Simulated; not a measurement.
## Settings compared: K2RuO4

input.yaml:

```yaml
crystal:
  lattice:
    - [0.0, 3.887628, 0.0]
    - [3.887628, 0.0, 0.0]
    - [1.943814, 1.943814, -6.339556]
  atoms:
    - { symbol: K, position: [0.35377, 0.35377, 0.29246] }
    - { symbol: K, position: [0.64623, 0.64623, 0.70754] }
    - { symbol: Ru, position: [0.0, 0.0, 0.0] }
    - { symbol: O, position: [0.5, 0.0, 0.0] }
    - { symbol: O, position: [0.0, 0.5, 0.0] }
    - { symbol: O, position: [0.15331, 0.15331, 0.69338] }
    - { symbol: O, position: [0.84669, 0.84669, 0.30662] }
  symmetry: { tolerance: 0.0003 }
kpoints:
  mp_grid: { grid: [5, 5, 5], shift: [0, 0, 0] }
magnetization:
  spin_polarized: false
scf:
  occupations: { method: fermi_dirac }
hamiltonian:
  pseudopotentials: { kind: paw }
  xc: r2scan
basis:
  ecutwfc: 500
output:
  forces: true
  stress: true
  eigenvalues: true
```

Run with:

```bash
dft run input.yaml --threads 1 --pin off --max-ram 2560MiB --backend cpu --events-out ev --progress --plain --runs-dir out
```

Origin of the cell: a known structure type with other elements, at an estimated volume, so it need not be a known compound.

The smearing width isn't typed, so it takes its default of 0.1 eV.

Output of this run (shortened):

```
Pseudopotentials: kind: paw
Pseudopotential: K, paw, valence charge 9, recommended cutoff 500 eV (meta_gga), K.paw
Pseudopotential: Ru, paw, valence charge 16, recommended cutoff 500 eV (meta_gga), Ru.paw
Pseudopotential: O, paw, valence charge 6, recommended cutoff 500 eV (meta_gga), O.paw
Functional definition: r2SCAN
  exchange = r2scan_x(k0 = k0, k1 = k1, a1 = a1)
  correlation = r2scan_c
Crystal: 7 atoms, lattice volume = 95.814 Å³
Basis set: ecut = 500 eV, 2415 PW (Γ), exchange–correlation on 120×120×216 points (64 copies of the dense FFT grid, shifted against one another)
Bands: 36, of which v1, the nominal top of the filled ones, is band 29 counted from 1 (28 counted from 0)
Symmetry: 16 space group operations
[… 11 lines left out …]
Initial density: superposition of atomic densities (neutral atoms: chi_scale 0, normalization atom), corrected by the library's trained network
Functional: x = r2scan, c = r2scan; τ floored in thin density (d = 2e-4 eV/Å³)
SCF iter   1: F=—  HF=-11248.631474 eV  Δρ=1.88e-2  dr2=4.71e-1  dr2_τ=3.26e-1  defer=4
SCF iter   2: F=—  HF=-11248.705516 eV  Δρ=1.15e-2  dr2=1.61e-1  dr2_τ=5.05e-3  defer=8
SCF iter   3: F=—  HF=-11248.697953 eV  Δρ=7.57e-3  dr2=7.63e-2  dr2_τ=1.42e-3  defer=8
SCF iter   4: F=—  HF=-11248.690405 eV  Δρ=2.89e-3  dr2=6.06e-3  dr2_τ=3.23e-4  defer=8
SCF iter   5: F=—  HF=-11248.689743 eV  Δρ=8.52e-4  dr2=1.07e-3  dr2_τ=3.57e-5  defer=8
SCF iter   6: F=—  HF=-11248.689666 eV  Δρ=2.85e-4  dr2=2.66e-5  dr2_τ=1.53e-5  defer=8
SCF iter   7: F=—  HF=-11248.689679 eV  Δρ=5.32e-5  dr2=1.67e-6  dr2_τ=2.44e-7  defer=8
SCF iter   8: F=—  HF=-11248.689679 eV  Δρ=1.62e-5  dr2=2.06e-7  dr2_τ=3.92e-8  defer=8
SCF iter   9: F=-11248.689679 eV  HF=-11248.689679 eV  Δρ=6.66e-6  dr2=4.23e-8  dr2_τ=2.00e-9
SCF 1 converged in 9 iterations: F = -11248.689679 eV  dr2 = 4.23e-8
SCF converged after 9 iterations
Free energy (F): -11248.689679 eV
Harris-Foulkes:  -11248.689679 eV  (|F-HF|=2.84e-8)
Internal energy: -11248.473437 eV  (E = F + TS)
E sigma→0 (E₀):  -11248.581558 eV
Entropy (-TS):   -0.216242 eV (-30.892 meV/atom)
Fermi energy:    7.539447 eV
--- Per-component energies (eV) ---
  E_band       = -493.219956
  E_kinetic    = 1717.314712
  E_local      = -5072.171541  (includes V_loc(G=0)·N_el)
  E_nonlocal   = 554.204152
  E_hartree    = 1858.576094
  E_xc         = -743.188721
  E_vxc        = -1058.105217  (∫ρ·V_xc dr)
  E_paw        = -5689.844187  (= ΣΔE_a)
  E_vpaw       = -419.266349  (= ΣTr[D̂ρ^β])
  E_aug_tail   = 0.004315  (compensation charges beyond the density's cutoff)
  E_vtau       = 67.644410  (kinetic-family band-sum trace: ∫τ·v_τ [+ j·A + Jᵃ·Aᵃ] dr)
  E_ewald      = -3872.537172
  E_core_change = -0.831089  (= ΣΔE_core)
  E_smearing   = -0.216242  (= −TS)
  Σ components = -11248.689679   (vs F -11248.689679, Δ=0.00e0)
--- Forces (eV/Å), atoms counted from 1 ---
  atom   1  K      0.000000     0.000000    -0.459210
  atom   2  K     -0.000000     0.000000     0.459210
  atom   3  Ru    -0.000000     0.000000     0.000000
  atom   4  O     -0.000000     0.000000     0.000000
  atom   5  O     -0.000000    -0.000000    -0.000000
  atom   6  O     -0.000000     0.000000    -2.309100
  atom   7  O      0.000000     0.000000     2.309100
  max |Σ_I F_I| component: 0.0 eV/Å
--- Stress (GPa, compression-positive) ---
       -0.353187       0.000000       0.000000
        0.000000      -0.353187       0.000000
        0.000000       0.000000      -4.956990
  P = ⅓ Tr σ = -1.8878 GPa (-18.878 kbar)
```

The same input was run again with these changes:

1. `scf.lower_state_search` default → "off"; `accuracy` default → low
2. `hamiltonian.hubbard` default → { sites: [{ species: Ru, l: d, u_eff: 1.0 }], double_counting: fll }; `basis.ecutrho_ratio` default → 4
3. `scf.mixing.preconditioner` default → ldos
4. `scf.mixing` default → { algorithm: anderson, beta: 0.005, ndim: 1 }; `scf.max_iter` default → 75

```
 run        end  SCF iterations  P (GPa)  max force component (eV/Å)  moment (μB)  ΔE(σ→0) (meV/atom)
base  converged               9    -1.89                       2.309            –                   0
   1  converged               9    -1.89                       2.309            –                0.00
   2  converged              12    -1.84                       2.285            –                   –
   3  converged               9    -1.89                       2.309            –                0.00
   4  converged              38    -1.89                       2.309            –                0.00
```

Energies are compared only where functional, datasets, charge and starting cell are the same.

Caveats of the base run: no moments, though an odd count or open d shells may carry them; the k mesh is coarse if the cell is a metal.

The base run ran for 19 s on 1 thread of Arm Neoverse N1 (shared host), peak memory 0.58 GiB, from the program's own first density.
